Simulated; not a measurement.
## Calculated Ba-135 nuclear quadrupole resonance for Ba3W2O9

Cell: a COD entry whose atoms were relaxed with PBE, the cell held.

```cif
data_Ba3W2O9
_symmetry_space_group_name_H-M 'R-3c:H'
_symmetry_Int_Tables_number 167
_cell_length_a 10.1300
_cell_length_b 10.1300
_cell_length_c 13.9600
_cell_angle_alpha 90.000
_cell_angle_beta 90.000
_cell_angle_gamma 120.000
loop_
_atom_site_label
_atom_site_type_symbol
_atom_site_symmetry_multiplicity
_atom_site_Wyckoff_symbol
_atom_site_fract_x
_atom_site_fract_y
_atom_site_fract_z
Ba Ba 18 e 0.3382 0.3333 0.5833
W W 12 c 0.0000 0.0000 0.6446
O11 O 36 f 0.5048 0.3346 0.4221
O23 O 18 e 0.1467 0.0000 0.2500
```

One atom of each set is listed; the run and its k-mesh use a cell of 28 atoms with edges of 7.47, 7.47, 7.47 Å.

The numbers come from a DFT calculation (r2SCAN, plane waves and PAW, scalar-relativistic, 500 eV cutoff, Γ-centred 3×3×3 k-points, Fermi–Dirac smearing 0.02 eV).

Ba-135: I = 3/2, Q = 153.0 mb (year-2017 value). Static lattice, zero field.

**Question.** Predict the zero-field Ba-135 lines of each site.

**Answer.** For I = 3/2 there is one line, ν = (|C_Q|/2)(1 + η²/3)^½.

| site | atoms | V_zz (10²¹ V/m²) | C_Q (MHz) | η | line frequencies (MHz) |
| --- | --- | --- | --- | --- | --- |
| Ba | 6 | 2.15 | 7.95 | 0.86 | 4.44 |

**Question.** And for ¹³⁷Ba (I = 3/2, Q = 236.0 mb) on Ba?

**Answer.** C_Q scales with Q to 12.3 MHz, with lines at 6.85 MHz.

The largest force is 0.5 eV/Å, so the atoms aren't at the calculated equilibrium and relaxing them would move these values. Without spin–orbit coupling (the program notes it for Ba) the gradients can shift by some per cent, and by up to a factor of two, as the program warns. The database positions were far from equilibrium, so the relaxed structure may not be the compound's real one.

Hardware: 1 thread of Arm Neoverse V1 (aarch64; 8 cores open to the job, memory cap 3.0 GiB, no GPU), a shared host with a load of 0.8 a core. Wall time 1.8 min, CPU time 1.8 min, peak memory 1.8 GiB.
